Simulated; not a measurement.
Notes on NbIr3

```
Ir Nb
1.0
     3.93962    0.00000    0.00000
     0.00000    3.93962    0.00000
     0.00000    0.00000    3.93962
Ir Nb
3 1
Direct
  0.00000 0.50000 0.50000
  0.50000 0.00000 0.50000
  0.50000 0.50000 0.00000
  0.00000 0.00000 0.00000
```

Method: PBE, no spin polarisation; PAW, plane waves to 420 eV, 7×7×7 Γ-centred mesh, methfessel-paxton occupations (width 0.0152 eV), atoms fixed.

Problem. What happens at the Fermi level?

Solution. It is a metal, with about 1.5 states/eV a cell as the mean within 0.25 eV of the Fermi level, mostly Ir d (80 %).

Problem. Is the cell too large or too small?

Solution. The pressure is -4.2 GPa (compression positive), so with the atoms held at these fractions the cell would first shrink.

Problem. Describe some of the short contacts.

Solution. Ir–Ir at 2.79 Å: least valence density 0.40 e/Å³ and ELF 0.38 there. Ir–Nb at 2.79 Å: least valence density 0.35 e/Å³ and ELF 0.28 there. These are pseudo-fields; inside the PAW spheres they differ from the all-electron ones.

Problem. What is the formation energy?

Solution. -0.61 eV an atom against the elements' usual phases (free molecules for gases, crystals otherwise, with no correction for O₂ or N₂), so it is bound against them; other compounds may still compete. Relaxing would lower it.

Problem. Give the Bader charges.

Solution. Bader charges in e: Nb +1.57, Ir -0.52. In the mean Nb gives up most and Ir takes most.

Origin: a known structure type with other elements, at an estimated volume, so it need not be a known compound.

Time and hardware: the run behind this (4 atoms in its input) took 26 s on one thread (processor not recorded). The program was a development build.
